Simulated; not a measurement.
Two states of YbFe2

```
Yb Fe
1.0
    -0.03542    3.51888    3.38556
     3.67876   -0.12698    3.47712
     3.53136    3.46304    0.02042
Yb Fe
2 4
Direct
  0.00282 0.99598 0.00343
  0.25895 0.24125 0.25667
  0.61890 0.61035 0.63677
  0.12374 0.64037 0.62635
  0.62094 0.61747 0.13326
  0.63181 0.12670 0.62381
```

The numbers come from plane-wave PAW DFT: PBE, 420 eV, 5×4×5 (shifted by 0, 0.5, 0.5 steps) k points, fermi-dirac occupations (width 0.1 eV). Nothing was relaxed.

State A: no moments (no spin polarisation). State B: Fe3 up, Fe4 up, Fe5 up, Fe6 up (collinear spin).

Compare the two self-consistent states.

State B is lower by 131.0 meV an atom at zero smearing; in free energy at this smearing B lies -115.0 meV an atom from A.

```tsv
state	free energy (meV/atom)	largest moment in a small sphere (μB)	net moment (μB/cell)	gap on mesh (eV)	pressure (GPa)	largest force (eV/Å)
A	115.0	0.00	0.00	metal	1.0	0.46
B	0.0	1.70	6.61	metal	6.3	0.66
```

Origin: a strained cell with displaced atoms, so it need not be a known compound. Caveats: the k mesh is coarse if the cell is a metal; f shells without a U or exact exchange are poorly placed.

Run times: of two timed runs behind this (inputs of 6 atoms), the shorter took 2.2 min of wall time and the longer 8.1 min, on one thread (processor not recorded). The program was a development build.
